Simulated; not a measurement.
**Relaxing KNi3**

All numbers below come from DFT PBE, scalar-relativistic, plane waves, PAW.

KNi3 was placed on the BiF3 (D0_3) structure type (Fm-3m, No. 225), with K in place of Bi, Ni in place of F, at a guessed volume.

The final relaxation ran on this input, with the default PAW datasets:

```yaml
crystal:
  lattice:
    - [0.0, 3.1257552343, 3.1257552343]
    - [3.1257552343, 0.0, 3.1257552343]
    - [3.1257552343, 3.1257552343, 0.0]
  atoms:
    - { symbol: K, position: [0.0, 0.0, 0.0] }
    - { symbol: Ni, position: [0.5, 0.5, 0.5], spin: 0.35 }
    - { symbol: Ni, position: [0.25, 0.25, 0.25], spin: 0.35 }
    - { symbol: Ni, position: [0.75, 0.75, 0.75], spin: 0.35 }
basis:
  ecutwfc: 420
kpoints:
  mp_grid: { grid: [14, 14, 14] }
hamiltonian:
  xc: pbe
scf:
  occupations: { method: gaussian, width: 0.1 }
output:
  forces: true
  stress: true
  eigenvalues: true
  populations: true
magnetization:
  spin_polarized: true
relax:
  adjacent_minimum: "off"
  f_tol: 0.01
  max_steps: 80
  cell: { stress_tol: 0.05 }
```

Launched as:

```bash
dft run input.yaml --threads 1 --pin off --max-ram 2560MiB --backend cpu --events-out ev --progress --plain --runs-dir out
```

It took 2.1 min on 1 thread of Arm Neoverse V2, with other jobs on the host, peak memory 0.61 GiB.

The program printed at the end:

```
SCF converged after 10 iterations
Magnetization: 0.8113 μB (31.9056 up, 31.0944 down)
Absolute magnetization: 1.0518 μB (∫|ρ↑−ρ↓|, with the PAW one-centre terms)
Spin contamination: 0.0178 ħ² per cell (⟨S²⟩ above its minimum at these occupations)
Per-site moments (μB) at R_I (Å): [(-0.010936, 1.117130), (0.437164, 1.117130), (0.236781, 1.117130), (0.236781, 1.117130)]
Free energy (F): -19052.669856 eV
Harris-Foulkes:  -19052.669856 eV  (|F-HF|=3.64e-12)
Internal energy: -19052.623850 eV  (E = F + TS)
E sigma→0 (E₀):  -19052.646853 eV
Entropy (-TS):   -0.046006 eV (-11.502 meV/atom)
Fermi energy:    12.084895 eV
--- Per-component energies (eV) ---
  E_band       = -1160.505450
  E_kinetic    = 1107.075996
  E_local      = -12831.180828  (includes V_loc(G=0)·N_el)
  E_nonlocal   = 1946.738901
  E_hartree    = 5375.594737
  E_xc         = -384.464953
  E_vxc        = -486.034264  (∫ρ·V_xc dr)
  E_paw        = -5694.664265  (= ΣΔE_a)
  E_vpaw       = -1648.296110  (= ΣTr[D̂ρ^β])
  E_aug_tail   = 0.001708  (compensation charges beyond the density's cutoff)
  E_ewald      = -8571.725145
  E_smearing   = -0.046006  (= −TS)
  E_closure    = 0.000000  (closes the sum)
  Σ components = -19052.669856   (vs F -19052.669856, Δ=0.00e0)
--- Forces (eV/Å), atoms counted from 1 ---
  atom   1  K      0.00000000     0.00000000     0.00000000
  atom   2  Ni     0.00000000     0.00000000     0.00000000
  atom   3  Ni     0.00000000     0.00000000     0.00000000
  atom   4  Ni     0.00000000     0.00000000     0.00000000
  max |Σ_I F_I| component: 1.11e-16 eV/Å
--- Stress (GPa, compression-positive) ---
        0.035305       0.000000       0.000000
        0.000000       0.035305       0.000000
        0.000000       0.000000       0.035305
  P = ⅓ Tr σ = 0.0353 GPa (0.353 kbar)
  k-point 0 ↑: bands = ["-90.6621", "-90.3406", "-90.3396", "-51.0608", "-51.0608", "-51.0608", "-50.7682", "-50.7682", "-50.7682", "-50.7609", "-50.7609", "-50.7609", "-17.2963", "-1.0018", "-1.0018", "-1.0018", "6.3153", "9.7343", "9.7343", "10.2819", "10.2819", "10.2819", "10.6896", "10.6896", "10.6896", "11.4226", "11.4226", "11.4226", "11.5536", "11.5536", "11.7353", "11.7353", "15.8130", "15.8130", "15.8130", "18.2476", "18.8099", "18.8099", "18.8099"]
  k-point 1 ↑: bands = ["-90.6621", "-90.3406", "-90.3396", "-51.0608", "-51.0608", "-51.0607", "-50.7681", "-50.7681", "-50.7681", "-50.7611", "-50.7610", "-50.7610", "-17.2954", "-1.0173", "-1.0031", "-1.0031", "6.3970", "9.7563", "9.7563", "10.2510", "10.2755", "10.2755", "10.6884", "10.6941", "10.6941", "11.4132", "11.4132", "11.4318", "11.5504", "11.5504", "11.7349", "11.7349", "15.4059", "15.8057", "15.8057", "18.4251", "18.5677", "18.5677", "18.9586"]
  k-point 2 ↑: bands = ["-90.6621", "-90.3406", "-90.3396", "-51.0608", "-51.0608", "-51.0607", "-50.7678", "-50.7678", "-50.7676", "-50.7616", "-50.7612", "-50.7612", "-17.2929", "-1.0597", "-1.0070", "-1.0070", "6.6348", "9.8202", "9.8202", "10.1765", "10.2612", "10.2612", "10.6838", "10.7041", "10.7041", "11.3778", "11.3778", "11.4416", "11.5468", "11.5468", "11.7337", "11.7337", "14.5909", "15.7682", "15.7682", "18.2525", "18.2525", "18.3195", "19.7692"]
  k-point 103 ↓: bands = ["-90.1272", "-90.0446", "-90.0445", "-50.5461", "-50.5430", "-50.5412", "-50.4812", "-50.4729", "-50.4729", "-50.4729", "-50.4728", "-50.4728", "-17.2834", "-1.2012", "-1.1571", "-1.0914", "9.1779", "9.6852", "9.8415", "10.5214", "10.7013", "10.7433", "10.9217", "11.0741", "11.2367", "11.3207", "11.4135", "11.4650", "11.9089", "11.9438", "12.2144", "12.6060", "12.9650", "13.1713", "13.1882", "17.3654", "18.3818", "19.9858", "20.0862"]
--- Relaxed structure (2 steps of the walk, 2 accepted, 1 SCFs on fresh bases) ---
  F+E_penalty+E_count = -19052.66985602 eV   max|allowed force component| = 1.018e-16 eV/Å   (the final SCF, on the basis selected at the relaxed cell)
  cell:  # Å, volume = 61.1614 Å³
    - [0.000000, 3.127153, 3.127153]
    - [3.127153, 0.000000, 3.127153]
    - [3.127153, 3.127153, 0.000000]
  atoms:
    - { symbol: K, position: [0.000000, 0.000000, 0.000000] }
    - { symbol: Ni, position: [0.5, 0.5, 0.5] }
    - { symbol: Ni, position: [0.25, 0.25, 0.25] }
    - { symbol: Ni, position: [0.750000, 0.750000, 0.750000] }
--- Löwdin populations: 4 sites ---
  site symbol q [e]    m [muB]
     0      K      8.5739    -0.0028
     1     Ni     17.8701     0.4276
     2     Ni     17.9046     0.2244
     3     Ni     17.9046     0.2244
  spilling = 0.011854 (of n_electrons = 63.000000)
```

Total energies depend on the potentials used, so only differences within one code and one set of settings carry meaning.

The result has space group Fm-3m (No. 225). Around K lie 8 Ni at 2.71 Å and 6 Ni at 3.13 Å; Ni on Wyckoff site b (1 atom of the primitive cell) is coordinated by 8 Ni at 2.71 Å and 6 K at 3.13 Å; around Ni on Wyckoff site c (2 atoms of the primitive cell) lie 4 K at 2.71 Å, 4 Ni at 2.71 Å and 6 Ni at 3.13 Å.

Against the elements it lies at 1.07 eV/atom. The zero of energy is the elements' standard structures at the same level; no fitted shifts are applied.

The k mesh leaves about 4 meV/atom of noise in metals.

A structure relaxed within its symmetry needn't be a true minimum.